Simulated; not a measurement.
V started on a Pb site in rocksalt PbS, 64 atoms, charge +1

These are results of an electronic-structure code, DFT, PBEsol, PAW, plane waves, not measurements.

Command:

```sh
dft run in.yaml --threads 8 --pin off --max-ram 118750MiB --runs-dir r --events-out ev --progress --plain --backend cuda --devices 0,
```

The input less its lattice and atoms (starting moments on atoms near the defect: 4 μB in all):

```yaml
crystal:
  symmetry: { detect: false }
kpoints:
  mp_grid: { grid: [1, 1, 1], shift: [0.25, 0.25, 0.25] }
hamiltonian:
  xc: pbesol
total_charge: 1
magnetization:
  spin_polarized: true
scf:
  occupations: { method: fermi_dirac, width: 0.01 }
relax:
  f_tol: 0.03
  max_steps: 80
  escape_saddle: false
  adjacent_minimum: "off"
output:
  forces: true
  eigenvalues: true
  populations: true
  charged_corrections: { epsilon: 170 }
```

Start:

```
S Pb V
1.0
    11.80000    0.00000    0.00000
     0.00000   11.80000    0.00000
     0.00000    0.00000   11.80000
S Pb V
32 31 1
Direct
  0.25061 0.00027 0.00015
  0.25175 0.00051 0.49866
  0.24884 0.49942 0.00135
  0.25185 0.49730 0.49777
  0.74823 0.00127 0.00060
  0.75052 0.00010 0.50220
  0.74902 0.50315 0.99849
  0.75133 0.50010 0.49722
  0.99832 0.24746 0.99842
  0.99742 0.24808 0.49826
  0.99665 0.74997 0.99770
  0.99692 0.74908 0.50069
  0.50022 0.25170 0.00040
  0.49879 0.24834 0.50108
  0.49892 0.74965 0.00100
  0.50028 0.74872 0.50068
  0.00164 0.00050 0.25334
  0.00132 0.00206 0.75240
  0.00072 0.49721 0.25083
  0.00036 0.50327 0.75154
  0.50110 0.00077 0.24890
  0.49763 0.00113 0.75027
  0.49941 0.49876 0.25205
  0.49966 0.49948 0.75255
  0.24921 0.25007 0.24779
  0.24982 0.24923 0.75041
  0.24872 0.74950 0.24930
  0.25038 0.74863 0.74998
  0.75025 0.24882 0.25062
  0.75120 0.25210 0.75325
  0.74638 0.75041 0.25172
  0.75204 0.75117 0.75067
  0.99969 0.99768 0.00213
  0.00134 0.99830 0.49852
  0.00309 0.50233 0.00207
  0.99888 0.50031 0.49972
  0.50300 0.99914 0.00217
  0.49934 0.99767 0.49818
  0.50199 0.49917 0.99914
  0.25079 0.25077 0.00019
  0.24972 0.24632 0.50058
  0.24832 0.74725 0.99752
  0.25266 0.74824 0.49939
  0.74978 0.25026 0.00174
  0.74884 0.25067 0.49562
  0.75147 0.75089 0.00210
  0.75034 0.74906 0.50094
  0.24792 0.00153 0.24910
  0.24832 0.99705 0.75012
  0.24790 0.49904 0.25081
  0.25185 0.50006 0.74925
  0.75109 0.00138 0.24943
  0.75187 0.00054 0.74834
  0.74992 0.50125 0.24807
  0.75147 0.49617 0.74914
  0.00072 0.25104 0.24752
  0.00111 0.24904 0.75068
  0.00328 0.74888 0.24906
  0.99767 0.74799 0.75022
  0.50033 0.25163 0.24822
  0.50218 0.24806 0.75302
  0.50001 0.74755 0.24973
  0.49920 0.75247 0.75164
  0.49801 0.50010 0.50045
```

Steps:

| step | energy less the first (eV) | largest force component (eV/Å) |
| --- | --- | --- |
| start | 0.000 | 1.099 |
| 1 | -1.066 | 0.694 |
| 2 | -1.422 | 0.418 |
| 3 | -1.535 | 0.289 |
| 4 | -1.563 | 0.188 |
| 5 | -1.604 | 0.036 |
| 6 | -1.605 | 0.030 |
| 7 | -1.606 | 0.020 |

A structure on the way, about -1.42 eV from the start:

```xyz
64
Lattice="11.8000 0.0000 0.0000 0.0000 11.8000 0.0000 0.0000 0.0000 11.8000" Properties=species:S:1:pos:R:3 pbc="T T T"
S     2.9537   11.7939   11.7996
S     2.9810   11.7969    5.8981
S     2.9659    5.8946    0.0042
S     3.2537    5.8936    5.9033
S     8.8420    0.0040    0.0097
S     8.8288   11.7922    5.9070
S     8.8152    5.9051   11.7929
S     8.5772    5.8967    5.8966
S    11.7985    2.9518   11.7991
S     0.0027    2.9710    5.8983
S    11.7954    8.8398    0.0009
S    11.7921    8.8193    5.8999
S     5.8990    2.9774    0.0089
S     5.8983    3.2347    5.9058
S     5.8957    8.8260   11.7965
S     5.8963    8.5573    5.9020
S     0.0038   11.7894    2.9649
S     0.0001    0.0059    8.8529
S     0.0067    5.8908    2.9785
S    11.7956    5.9052    8.8273
S     5.9026    0.0005    2.9739
S     5.9001   11.7918    8.8255
S     5.8999    5.8961    3.2567
S     5.8988    5.8951    8.5820
S     2.9561    2.9540    2.9514
S     2.9568    2.9530    8.8386
S     2.9462    8.8366    2.9574
S     2.9652    8.8383    8.8431
S     8.8398    2.9528    2.9644
S     8.8421    2.9634    8.8526
S     8.8314    8.8377    2.9601
S     8.8476    8.8490    8.8435
Pb    0.0042   11.7982    0.0015
Pb    0.0002   11.7973    5.8966
Pb    0.0086    5.9024    0.0000
Pb   11.7779    5.8953    5.9023
Pb    5.9078   11.7941    0.0075
Pb    5.8996   11.7924    5.8945
Pb    5.9109    5.8984   11.7693
Pb    2.9421    2.9373   11.7960
Pb    2.9629    2.9495    5.9083
Pb    2.9463    8.8477   11.7936
Pb    2.9732    8.8243    5.8992
Pb    8.8593    2.9430    0.0027
Pb    8.8330    2.9588    5.8886
Pb    8.8606    8.8559    0.0027
Pb    8.8417    8.8348    5.8991
Pb    2.9384    0.0012    2.9352
Pb    2.9391   11.7922    8.8596
Pb    2.9624    5.8984    2.9634
Pb    2.9654    5.8938    8.8304
Pb    8.8534   11.7969    2.9448
Pb    8.8613   11.7967    8.8499
Pb    8.8303    5.9041    2.9597
Pb    8.8398    5.8807    8.8351
Pb    0.0071    2.9397    2.9412
Pb    0.0006    2.9357    8.8598
Pb    0.0117    8.8486    2.9496
Pb   11.7882    8.8462    8.8542
Pb    5.9045    2.9626    2.9622
Pb    5.9032    2.9538    8.8405
Pb    5.9025    8.8249    2.9646
Pb    5.8994    8.8464    8.8470
V     5.8958    5.8991    5.9053
```

End:

```xyz
64
Lattice="11.8000 0.0000 0.0000 0.0000 11.8000 0.0000 0.0000 0.0000 11.8000" Properties=species:S:1:pos:R:3 pbc="T T T"
S     2.9622   11.7994    0.0040
S     2.9920    0.0018    5.9034
S     2.9931    5.8987    0.0050
S     3.4342    5.9076    5.9116
S     8.8459    0.0021    0.0065
S     8.8152   11.7962    5.9063
S     8.8157    5.9017    0.0009
S     8.5419    5.9045    5.9101
S     0.0033    2.9581    0.0040
S     0.0058    2.9880    5.9033
S     0.0059    8.8419    0.0063
S     0.0003    8.8113    5.9061
S     5.9026    2.9891    0.0053
S     5.9118    3.4305    5.9120
S     5.9056    8.8117    0.0011
S     5.9087    8.5355    5.9101
S     0.0035   11.7993    2.9629
S     0.0059    0.0021    8.8467
S     0.0053    5.8987    2.9935
S     0.0015    5.9018    8.8171
S     5.9028    0.0015    2.9934
S     5.9057   11.7975    8.8169
S     5.9109    5.9071    3.4359
S     5.9102    5.9061    8.5437
S     2.9655    2.9614    2.9662
S     2.9616    2.9574    8.8446
S     2.9614    8.8399    2.9615
S     2.9636    8.8424    8.8466
S     8.8439    2.9575    2.9617
S     8.8463    2.9593    8.8468
S     8.8465    8.8427    2.9638
S     8.8493    8.8452    8.8500
Pb    0.0046    0.0006    0.0059
Pb   11.7996   11.7956    5.8976
Pb   11.7986    5.8933   11.7996
Pb   11.5686    5.8876    5.8918
Pb    5.8973   11.7950   11.7999
Pb    5.8918   11.5661    5.8920
Pb    5.8912    5.8872   11.5614
Pb    2.9470    2.9430    0.0027
Pb    2.9788    2.9749    5.9069
Pb    2.9462    8.8457   11.7990
Pb    2.9526    8.7931    5.8984
Pb    8.8496    2.9425   11.7990
Pb    8.7974    2.9487    5.8984
Pb    8.8599    8.8559    0.0038
Pb    8.8462    8.8419    5.8983
Pb    2.9471   11.7975    2.9481
Pb    2.9465   11.7937    8.8508
Pb    2.9792    5.9018    2.9795
Pb    2.9526    5.8932    8.7981
Pb    8.8499   11.7942    2.9473
Pb    8.8596   11.7991    8.8609
Pb    8.7964    5.8935    2.9537
Pb    8.8460    5.8933    8.8468
Pb    0.0014    2.9429    2.9480
Pb   11.7976    2.9426    8.8508
Pb   11.7981    8.8459    2.9471
Pb    0.0030    8.8556    8.8608
Pb    5.9058    2.9752    2.9795
Pb    5.8972    2.9487    8.7982
Pb    5.8974    8.7923    2.9537
Pb    5.8973    8.8419    8.8469
V     5.8869    5.8836    5.8876
```

Self-consistency was reached.

Time: 25 s of wall time on one NVIDIA GB300 with 8 processor threads, on a host shared with other runs; peak host memory 2.3 GiB.

**Question.** How much energy did the relaxation gain, and which atom moved most?

**Answer.** 1.61 eV in 7 steps, from a start with small random displacements; atom 14 (S) moved 0.50 Å, the median atom 0.05 Å (drift of the whole cell removed).

The moment started at 4 μB and ended at 2.0 μB; no other spin state is shown. The one k point has no symmetry partners, which can distort the end along one axis.
